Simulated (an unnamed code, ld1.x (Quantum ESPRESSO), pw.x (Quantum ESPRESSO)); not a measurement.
## What a changed setting does to a pw.x run (bcc S)

Potential: norm-conserving RRKJ (Kleinman–Bylander form), ld1.x (Quantum ESPRESSO) 7.5, LDA (PW92); core [Ne], reference 3s1.75 3p4.25; waves: 3s (bound): rc 1.25 bohr; 3p (bound): rc 1.65 bohr; 3d channel at 0.3 Ry: rc 1.60 bohr; local part: all-electron potential smoothed inside 0.95 bohr (lloc = -1); core correction: a·sin(br)/r model core inside 1.20 bohr.

The reference run (k-mesh 15³, cutoffs 60/240 Ry, Fermi–Dirac 0.01 Ry, mixing_beta 0.4, conv_thr 1e-9, no spin) gives 0.13 GPa at 14.574 Å³/atom, where all-electron LAPW gives 1.02 GPa. This run, with its own iteration cap, changes degauss to 1e-05, a wrong or extreme entry chosen on purpose.

```
&control
  calculation='scf', prefix='x', pseudo_dir='./', outdir='./tmp', tstress=.true., disk_io='none'
/
&system
  ibrav=0, nat=1, ntyp=1, ecutwfc=60, ecutrho=240, nbnd=10,
  occupations='smearing', smearing='fd', degauss=1e-05
/
&electrons
  conv_thr=1e-09, mixing_beta=0.4, electron_maxstep=70
/
ATOMIC_SPECIES
S 1.0 S.UPF
CELL_PARAMETERS angstrom
  -1.53876721 1.53876721 1.53876721
  1.53876721 -1.53876721 1.53876721
  1.53876721 1.53876721 -1.53876721
ATOMIC_POSITIONS crystal
S 0.0000 0.0000 0.0000
K_POINTS automatic
15 15 15 0 0 0
```

```bash
pw.x < S.scf.in > S.scf.out
```

Question: How does the run end?

Answer: It converges in 5 iterations; the free energy moves by +27.1 meV/atom and the pressure by -0.02 GPa. With next to no smearing the run approaches the zero-width result on this mesh, which converges more slowly with k-points.

```
Message from routine setup:
     using ibrav=0 with symmetry is DISCOURAGED, use correct ibrav instead
     lattice parameter (alat)  =       5.0365  a.u.
     unit-cell volume          =      98.3502 (a.u.)^3
     number of electrons       =         6.00
     number of Kohn-Sham states=           10
     kinetic-energy cutoff     =      60.0000  Ry
     charge density cutoff     =     240.0000  Ry
     scf convergence threshold =      1.0E-09
     Exchange-correlation= PW
     number of k points=   120  Fermi-Dirac smearing, width (Ry)=  0.0000
     iteration #  1     ecut=    60.00 Ry     beta= 0.40
     total energy              =     -20.84221427 Ry
     estimated scf accuracy    <       0.00061392 Ry
     iteration #  2     ecut=    60.00 Ry     beta= 0.40
     total energy              =     -20.84223597 Ry
     estimated scf accuracy    <       0.00022168 Ry
     iteration #  3     ecut=    60.00 Ry     beta= 0.40
     total energy              =     -20.84223671 Ry
     estimated scf accuracy    <       0.00000015 Ry
     iteration #  4     ecut=    60.00 Ry     beta= 0.40
     total energy              =     -20.84223674 Ry
     estimated scf accuracy    <          1.0E-09 Ry
     iteration #  5     ecut=    60.00 Ry     beta= 0.40
     the Fermi energy is    10.3513 ev
!    total energy              =     -20.84223674 Ry
     estimated scf accuracy    <          2.9E-10 Ry
     smearing contrib. (-TS)   =      -0.00000006 Ry
     The total energy is F=E-TS. E is the sum of the following terms:
     one-electron contribution =       5.85636075 Ry
     hartree contribution      =       0.82767836 Ry
     xc contribution           =      -4.99889860 Ry
     ewald contribution        =     -22.52737718 Ry
     convergence has been achieved in   5 iterations
          total   stress  (Ry/bohr**3)                   (kbar)     P=        1.04
     Message from routine punch:
     Nothing written, as per user request (disk_io='none')
```

The run took about 7.4 s on one core of a shared host (Neoverse-V1, 32 threads, 247 GiB, load 11).
